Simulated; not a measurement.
The elements of this relaxed trial crystal are hidden behind letters.

```
lattice vectors (Å)
   4.6421    0.0000    0.0000
   0.0000    4.6421    0.0000
   0.0000    0.0000    4.4470
fractional positions
X 0.5000 0.5000 0.5000
Z 0.5000 0.0000 0.0000
Z 0.0000 0.0000 0.5000
Z 0.0000 0.5000 0.0000
```

Method: DFT PBE, scalar-relativistic, plane waves, PAW. The final run on the 4-atom cell used 420 eV, a Γ-centred 10×10×10 mesh, 0.10 eV smearing and no spin polarisation.

```
Space group                                 : P4/mmm (No. 123)
Conventional cell                           : a = 4.642 Å, c = 4.447 Å
Volume per atom                             : 23.96 Å³
Density                                     : 7.27 g/cm³
Energy over the elements                    : +0.23 eV/atom
Gap on the 10×10×10 mesh of the 4-atom cell : 0 eV (a metal)
```

Energies are uncorrected and count from the elements' standard states at the same level.

Question: X is a d-block element of period 4 and Z is a p-block element of period 5. Which elements are they?

Answer: X = Cu, Z = Sn, so the formula is CuSn3. Density times volume gives a mean mass of 7.27 × 23.96/1.6605 = 104.9 u per atom, and this set has 104.9 u. Cu has 12 Sn at 3.21–3.28 Å; around Sn on a site of symmetry mmm lie 4 Cu at 3.21 Å and 8 Sn at 3.21–3.28 Å; around Sn on a site of symmetry 4/mmm lie 8 Sn at 3.21 Å and 4 Cu at 3.28 Å. Other sets within the hints have nearly the same mass, so mass alone doesn't settle it; this one was computed.

Symmetry constrained the relaxation, so the result can be a saddle point. Another cell of CuSn3 relaxed alike, in P4/mmm, lies 124 meV/atom lower, so this cell isn't the stable form at this level.

Wall-clock times with 4 atoms in the input, where recorded: PBE single point, 3.2 s; PBE cell relaxation (2 runs), 1.8 to 5.2 min each. They ran on one thread of Intel Xeon at 2.7 GHz. Launch command: `dft run input.yaml --threads 1 --pin off --max-ram 2560MiB --backend cpu --events-out ev --progress --plain --runs-dir out`. The times give a sense of scale, and aren't a controlled comparison. The hosts were shared, so the times are rough. The program was a development build.
